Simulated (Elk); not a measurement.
**Core-level binding energy of Ti in elemental Ti**

```yaml
crystal:
  lattice:
    - [-4.37432, 2.52552, 4.72427]
    - [4.37432, -2.52552, 4.72427]
    - [1.45811, 2.52552, -4.72427]
  atoms:
    - { symbol: Ti, position: [0.95833, 0.29167, 0.00000] }
    - { symbol: Ti, position: [0.45833, 0.79167, 0.00000] }
    - { symbol: Ti, position: [0.45833, 0.29167, 0.50000] }
    - { symbol: Ti, position: [0.95833, 0.79167, 0.50000] }
    - { symbol: Ti, position: [0.54167, 0.20833, 0.00000] }
    - { symbol: Ti, position: [0.04167, 0.70833, 0.00000] }
    - { symbol: Ti, position: [0.04167, 0.20833, 0.50000] }
    - { symbol: Ti, position: [0.54167, 0.70833, 0.50000] }
```

The cell is held at a set volume and isn't relaxed, so it needn't be at zero pressure.

Computed with Elk 11.2.3 (with local patches); functional LDA, scalar-relativistic. Settings: a Γ-centred 9×9×9 k mesh, Fermi–Dirac smearing of 0.082 eV, R·Kmax = 7, lmax = 8, sphere radii Ti 2.60 bohr, no spin polarisation. Methods: all-electron APW+lo with Dirac cores.

Elk's basis wasn't converged run by run.

Part or all of an electron is taken from a core state of atom 1 (Ti) and put into the lowest empty bands, so the cell stays neutral. The hole repeats at 5.6 Å and is shared by both spins, which makes its energy higher than that of a spin-polarised hole, most of all for deep s shells.

| hole | ground-state level below the Fermi level (eV) | ΔE per electron (eV) | level below the new Fermi level (eV) | valence charge drawn into the sphere (e) |
| --- | --- | --- | --- | --- |
| 0.50 in 2p3/2 | 435.92 | 444.51 | 453.04 | ? |
| 1.00 in 2p3/2 | 435.92 | 452.95 | 469.70 | 1.217 |
| 1.00 in 2p1/2 | 441.68 | 458.98 | 476.02 | 1.217 |

(1) Give the missing entry: row "0.50 in 2p3/2", column "valence charge drawn into the sphere (e)".

(2) Which two entries should agree by Slater's transition-state argument, and do they?

(3) What spin–orbit splitting do the two whole holes give?

## Answers

(1) 0.605.

(2) The level at half a hole and the energy of the whole hole: 453.04 against 452.95 eV, a difference of 0.09 eV. The whole hole costs 17.0 eV more than the depth of the ground-state level.

(3) 6.03 eV, against 5.76 eV between the ground-state levels.

Cost: 4 timed runs behind this (inputs of 8 atoms) needed 2.8 to 18 min of wall time each, on 2 threads of Intel Xeon Platinum 8375C (Ice Lake). Launch command: `OMP_NUM_THREADS=2 elk`. The hosts were shared, so the times are rough.
